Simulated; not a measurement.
The elements of this relaxed trial crystal are hidden behind letters.

```
lattice vectors (Å)
  -2.5107    2.5107    4.5911
   2.5107   -2.5107    4.5911
   2.5107    2.5107   -4.5911
fractional positions
X 0.5000 0.5000 0.0000
Z 0.7500 0.2500 0.5000
Z 0.2500 0.7500 0.5000
Q 0.8512 0.8512 0.4376
Q 0.1488 0.5863 0.0000
Q 0.4137 0.4137 0.5624
Q 0.5863 0.1488 0.0000
```

Computed with DFT PBE, scalar-relativistic, plane waves, PAW. The final run on the 7-atom cell used 420 eV, a Γ-centred 8×8×8 mesh, 0.02 eV smearing and no spin polarisation.

- Space group: I-42m (No. 121)
- Conventional cell: a = 5.021 Å, c = 9.182 Å
- Volume per atom: 16.54 Å³
- Density: 5.15 g/cm³
- Formation energy: −1.331 eV/atom
- Gap on the 8×8×8 mesh of the 7-atom cell: 0.86 eV

Energies are uncorrected and count from the elements' standard states at the same level.

Q: X is a d-block element of period 4, Z is a p-block element of period 5 and Q is a p-block element of period 2. Which elements are they?

A: X = Zn, Z = In, Q = O, so the formula is ZnIn2O4. Density times volume gives a mean mass of 5.15 × 16.54/1.6605 = 51.3 u per atom, and this set has 51.3 u. Around Zn lie 4 O at 1.97 Å; In has 4 O at 2.09 Å; around O lie 1 Zn at 1.97 Å and 2 In at 2.09 Å. Other sets within the hints have nearly the same mass, so mass alone doesn't settle it; this one was computed.

Kohn–Sham gaps at this level usually fall short of measured ones. Symmetry constrained the relaxation, so the result can be a saddle point. Another cell of the same search, in Fd-3m, lies 156 meV/atom lower, so this cell isn't the stable form at this level.

Cost: 3 of the runs behind this (PBE cell relaxation; inputs of 7 to 14 atoms) needed 47 s to 3.2 min of wall time each, on one thread of Intel Xeon Platinum 8375C (Ice Lake). Launch command: `dft run input.yaml --threads 1 --pin off --max-ram 2560MiB --backend cpu --events-out ev --progress --plain --runs-dir out`. The hosts were shared with other jobs. The program was a development build.
